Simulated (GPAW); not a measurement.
A calculation with GPAW 26.7.0 of TiAs (ASE script, structure typed inline):

The input run.py:

```python
from ase import Atoms
from ase.dft.bandgap import bandgap
from ase.io import write
from ase.units import Bohr, GPa
from gpaw import GPAW, PW
from gpaw.elf import elf_from_dft_calculation

atoms = Atoms(['Ti', 'As'],
              cell=[[3.58633, 0.0, 0.0],
                    [0.0, 3.58633, 0.0],
                    [0.0, 0.0, 2.80932]],
              scaled_positions=[[0.0, 0.0, 0.0],
                                [0.5, 0.5, 0.0]],
              pbc=True)

calc = GPAW(mode=PW(600),
            xc='PBE',
            kpts={'size': (8, 8, 9), 'gamma': True},
            occupations={'name': 'fermi-dirac', 'width': 0.05},
            nbands=19,
            convergence={'density': 1e-05, 'energy': 1e-05},
            maxiter=150,
            txt='gpaw.txt')
atoms.calc = calc
energy = atoms.get_potential_energy()
forces = atoms.get_forces()
stress = atoms.get_stress()
calc.write('gs.gpw')
write('result.traj', atoms)
print(f'Energy: {energy:.6f} eV')
print('Forces (eV/A):')
print(forces.round(4))
print('Stress (GPa):', (stress / GPa).round(3))
print('Fermi level:', round(calc.get_fermi_level(), 4), 'eV')
print(f'Gap: {bandgap(calc)[0]:.4f} eV, direct: {bandgap(calc, direct=True)[0]:.4f} eV')

# fields on the real-space grid
write('density.cube', atoms, data=calc.get_pseudo_density() * Bohr**3)
write('potential.cube', atoms, data=calc.get_electrostatic_potential())
write('elf.cube', atoms, data=elf_from_dft_calculation(calc).data)
```

Potentials or basis: GPAW PAW data sets (gpaw-data 1.2.1), pw.

Launch:

```sh
$ OMP_NUM_THREADS=1 python run.py
```

The cell was built by a generator and needn't be a form met in nature.

Question: Write the same calculation in another form: cli, structure from a POSCAR.

Answer: As run:

Contents of POSCAR:

```
TiAs
1.0
    3.5863300000      0.0000000000      0.0000000000
    0.0000000000      3.5863300000      0.0000000000
    0.0000000000      0.0000000000      2.8093200000
Ti As
1 1
Direct
    0.0000000000      0.0000000000      0.0000000000
    0.5000000000      0.5000000000      0.0000000000
```

Potentials or basis: GPAW PAW data sets (gpaw-data 1.2.1), pw.

Command:

```console
$ OMP_NUM_THREADS=1 gpaw run POSCAR -p 'mode=PW(600),xc=PBE,kpts={size:(8,8,9),gamma:True},occupations={name:fermi-dirac,width:0.05},nbands=19,convergence={density:1e-05,energy:1e-05},maxiter=150,txt=gpaw.txt' --properties efs -w gs.gpw
```

Both were run:

|  | ASE script, structure typed inline | cli, structure from a POSCAR |
| --- | --- | --- |
| Pressure | 4.9 GPa | 4.9 GPa |
| Band gap on the k mesh | none (metal or under the smearing width) | none (metal or under the smearing width) |

Keys that steer only the numerical path or the files written may differ.

Two timed runs behind this (PBE single point; inputs of 2 atoms) took 31 s of wall time each, on one thread of Arm Neoverse V1. The hosts were shared with other jobs, which can slow a run.
